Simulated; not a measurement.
What a trial cell of SiSe2 relaxes into

All numbers below come from DFT PBE, scalar-relativistic, plane waves, PAW. Cutoff 420 eV, Γ-centred k mesh, Gaussian smearing, no spin polarisation in the final step.

The start puts SiSe2 on the AlB2 structure type (P6/mmm, No. 191), with Si in place of Al, Se in place of B, at a guessed volume.

```
CELL_PARAMETERS angstrom
4.66651 0.00000 0.00000
-2.33326 4.04132 0.00000
0.00000 0.00000 5.03859
ATOMIC_POSITIONS crystal
Si 0.00000 0.00000 0.00000
Se 0.33333 0.66667 0.50000
Se 0.66667 0.33333 0.50000
```

Cell and atoms relax at zero pressure; the relaxation can't lower the symmetry of the start. After a coarse first stage the cell is made exact in the group found at 0.06 Å.

Energies over the elements count from the elements' standard structures at the same level, with no empirical corrections.

**Question.** Describe the relaxed structure.

**Answer.** It keeps P6/mmm (No. 191), but not the shape of the type it started on. Conventional cell: a = 5.193 Å, c = 2.643 Å. Around Si lie 2 Si at 2.64 Å and 12 Se at 3.28 Å; Se is coordinated by 2 Se at 2.64 Å, 3 Se at 3.00 Å and 6 Si at 3.28 Å.

```cif
data_structure
_symmetry_space_group_name_H-M 'P6/mmm'
_symmetry_Int_Tables_number 191
_cell_length_a 5.1934
_cell_length_b 5.1934
_cell_length_c 2.6430
_cell_angle_alpha 90.000
_cell_angle_beta 90.000
_cell_angle_gamma 120.000
_cell_volume 61.74
loop_
_atom_site_label
_atom_site_type_symbol
_atom_site_symmetry_multiplicity
_atom_site_Wyckoff_symbol
_atom_site_fract_x
_atom_site_fract_y
_atom_site_fract_z
_atom_site_occupancy
Si1 Si 1 a 0.00000 0.00000 0.00000 1
Se1 Se 2 d 0.33333 0.66667 0.50000 1
```

**Question.** What are its volume, energy, density and gap?

**Answer.** The volume per atom is 20.6 Å³, the density is 5.0 g/cm³ and the energy over the elements is 0.60 eV/atom. The gap on the 12×12×16 mesh is 0 eV (a metal).

The final run used a 12×12×16 mesh on its 3-atom cell and 0.10 eV smearing. For metals, differences of a few meV/atom aren't resolved. No dispersion correction is applied, so the spacing between layers, chains or molecules is poorly fixed, and with it the volume and density. Symmetry constrained the relaxation, so the result can be a saddle point.

Cost: 4 runs of about 4.7 core-minutes in all, on Arm Neoverse N1 (shared hosts).